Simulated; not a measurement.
# Si7B: which arrangement of Si and B?

These are results of an electronic-structure code, DFT PBE, scalar-relativistic, plane waves, PAW, not measurements. All cells share a 420 eV cutoff and Γ-centred k meshes spaced at most about 0.3 Å⁻¹ (about 0.25 or finer for metals, 2π included). No spin polarisation.

All energies are static (0 K, no zero-point motion). Each row is a relaxed arrangement of Si and B on shared sites of the diamond type. The column n gives the unlike atoms among the 4 nearest shared sites, averaged over those sites; energies count from the lowest row.

| row | space group | source | atoms | n (of 4) | V (Å³/atom) | gap on mesh (eV) | ΔE (meV/atom) |
| --- | --- | --- | --- | --- | --- | --- | --- |
| 1 | R-3m (No. 166) | invented | 16 | 0.75 | 18.23 | 0 | ? |
| 2 | P-4m2 (No. 115) | invented | 8 | 1.00 | 18.27 | 0 | 18.7 |
| 3 | P-43m (No. 215) | invented | 8 | 1.00 | 18.23 | 0 | 0.0 |

The cell of row 1:

```cif
data_structure
_symmetry_space_group_name_H-M 'P 1'
_symmetry_Int_Tables_number 1
_cell_length_a 7.4153
_cell_length_b 7.4153
_cell_length_c 7.4153
_cell_angle_alpha 60.508
_cell_angle_beta 60.508
_cell_angle_gamma 60.508
_cell_volume 291.62
loop_
_atom_site_label
_atom_site_type_symbol
_atom_site_fract_x
_atom_site_fract_y
_atom_site_fract_z
_atom_site_occupancy
Si1 Si 0.04713 0.60216 0.04713 1
Si2 Si 0.04713 0.04713 0.60216 1
Si3 Si 0.60216 0.04713 0.04713 1
Si4 Si 0.94591 0.43099 0.43099 1
Si5 Si 0.43099 0.94591 0.43099 1
Si6 Si 0.43099 0.43099 0.94591 1
Si7 Si 0.56437 0.56437 0.56437 1
Si8 Si 0.95287 0.95287 0.39784 1
Si9 Si 0.95287 0.39784 0.95287 1
Si10 Si 0.39784 0.95287 0.95287 1
Si11 Si 0.05409 0.56901 0.56901 1
Si12 Si 0.56901 0.05409 0.56901 1
Si13 Si 0.56901 0.56901 0.05409 1
Si14 Si 0.43563 0.43563 0.43563 1
B1 B 0.94840 0.94840 0.94840 1
B2 B 0.05160 0.05160 0.05160 1
```

Problem. Estimate the missing energy, and say where the row ranks.

Solution. 50.4 meV/atom, above row 2, the highest. It has the fewest unlike neighbours and lies highest, so they lower the energy here. Rows 2 and 3 share n and still differ by 18.7 meV/atom, so farther pairs, strain or a change of electronic state count too. Row 1: Si on a site of symmetry m has 1 B at 2.12 Å and 3 Si at 2.36–2.42 Å; Si on a second site of symmetry m has 4 Si at 2.32–2.36 Å; Si on a site of symmetry 3m is surrounded by 4 Si at 2.33 Å; B has 1 B at 1.87 Å and 3 Si at 2.12 Å.

Only small cells were tried. Some candidate types were left out of the draw beforehand, so a known form may be missing.

The energetic penalty in row 1 is better read as the cost of placing two boron atoms side by side than as evidence of a strong general preference for Si–B bonds. Boron is much smaller than silicon, and the surrounding network holds the pair at 1.87 Å, long for a B–B single bond, so the contact is probably weak and the strain concentrated around it. Boron also brings one valence electron fewer than silicon, and pairing puts two acceptors next to each other, which is usually unfavourable in silicon.

The zero gaps fit this electron deficiency, with holes in bonding states of the silicon-like valence band. In rows 2 and 3 the odd electron count per cell already enforces metallicity without spin polarisation; in row 1 the count is even, so there the closed gap reflects band overlap. The ranking supports dispersed over paired boron among these three cells, but it doesn't show that any of them resists separation into silicon and a boron-rich phase.
